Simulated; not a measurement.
Geometry optimisation: input, command and trajectory.

```yaml
crystal:
  lattice:
    - [4.3637944635, 0.0, 0.0]
    - [0.0, 4.3637944635, 0.0]
    - [0.0, 0.0, 4.3637944635]
  atoms:
    - { symbol: Ge, position: [0.0, 0.0, 0.0] }
    - { symbol: W, position: [0.5, 0.0, 0.0] }
    - { symbol: W, position: [0.0, 0.5, 0.0] }
    - { symbol: W, position: [0.0, 0.0, 0.5] }
basis:
  ecutwfc: 420
kpoints:
  mp_grid: { grid: [4, 4, 4] }
hamiltonian:
  xc: pbe
scf:
  occupations: { method: gaussian, width: 0.1 }
  lower_state_search: "off"
output:
  forces: true
  stress: true
  eigenvalues: true
relax:
  adjacent_minimum: "off"
  f_tol: 0.04
  max_steps: 70
  cell: { stress_tol: 0.4 }
```

```bash
dft run input.yaml --threads 1 --pin off --max-ram 2560MiB --backend cpu --events-out ev --progress --plain --runs-dir out
```

Computed with an electronic-structure code, DFT PBE, scalar-relativistic, plane waves, PAW.

Of 5 frames 5 are shown, positions in Å and forces in eV/Å; the SCF threshold varies from step to step. Steps run on the plane waves of an earlier cell, with a Pulay correction in the pressure. The basis is chosen afresh for the last frame, the zero of the energies, and at times for earlier ones too; energy and pressure step there, also at an unchanged geometry.

```xyz
4
Lattice="4.3638 0.0000 0.0000 0.0000 4.3638 0.0000 0.0000 0.0000 4.3638" Properties=species:S:1:pos:R:3:forces:R:3 pbc="T T T" step=1 free_energy_over_end_meV_per_atom=385.72 pressure_GPa=34.15
Ge    0.0000    0.0000    0.0000    0.0000    0.0000    0.0000
W     2.1819    0.0000    0.0000    0.0000    0.0000    0.0000
W     0.0000    2.1819    0.0000    0.0000    0.0000    0.0000
W     0.0000    0.0000    2.1819    0.0000    0.0000    0.0000
4
Lattice="4.5765 0.0000 0.0000 0.0000 4.5765 0.0000 0.0000 0.0000 4.5765" Properties=species:S:1:pos:R:3:forces:R:3 pbc="T T T" step=2 free_energy_over_end_meV_per_atom=20.69 pressure_GPa=5.93
Ge    0.0000    0.0000    0.0000    0.0000    0.0000    0.0000
W     2.2883    0.0000    0.0000    0.0000    0.0000    0.0000
W     0.0000    2.2883    0.0000    0.0000    0.0000    0.0000
W     0.0000    0.0000    2.2883    0.0000    0.0000    0.0000
4
Lattice="4.6267 0.0000 0.0000 0.0000 4.6267 0.0000 0.0000 0.0000 4.6267" Properties=species:S:1:pos:R:3:forces:R:3 pbc="T T T" step=3 free_energy_over_end_meV_per_atom=2.87 pressure_GPa=1.45
Ge    0.0000    0.0000    0.0000    0.0000    0.0000    0.0000
W     2.3134    0.0000    0.0000    0.0000    0.0000    0.0000
W     0.0000    2.3134    0.0000    0.0000    0.0000    0.0000
W     0.0000    0.0000    2.3134    0.0000    0.0000    0.0000
4
Lattice="4.6453 0.0000 0.0000 0.0000 4.6453 0.0000 0.0000 0.0000 4.6453" Properties=species:S:1:pos:R:3:forces:R:3 pbc="T T T" step=4 free_energy_over_end_meV_per_atom=1.65 pressure_GPa=-0.03
Ge    0.0000    0.0000    0.0000    0.0000    0.0000    0.0000
W     2.3226    0.0000    0.0000    0.0000    0.0000    0.0000
W     0.0000    2.3226    0.0000    0.0000    0.0000    0.0000
W     0.0000    0.0000    2.3226    0.0000    0.0000    0.0000
4
Lattice="4.6453 0.0000 0.0000 0.0000 4.6453 0.0000 0.0000 0.0000 4.6453" Properties=species:S:1:pos:R:3:forces:R:3 pbc="T T T" step=5 free_energy_over_end_meV_per_atom=0.00 pressure_GPa=0.02
Ge    0.0000    0.0000    0.0000    0.0000    0.0000    0.0000
W     2.3226    0.0000    0.0000    0.0000    0.0000    0.0000
W     0.0000    2.3226    0.0000    0.0000    0.0000    0.0000
W     0.0000    0.0000    2.3226    0.0000    0.0000    0.0000
```

The start puts this composition into another compound's structure type, which needn't suit it. At the end the space group is Pm-3m (tolerance 0.05 Å).

Time: 16 s on 1 thread of Intel(R) Xeon(R) Platinum 8259CL CPU @ 2.50GHz (Skylake/Cascade Lake), with other jobs on the host, peak memory 0.43 GiB.

The k mesh is coarse. Spin–orbit coupling is left out, which can shift energies with elements as heavy as these.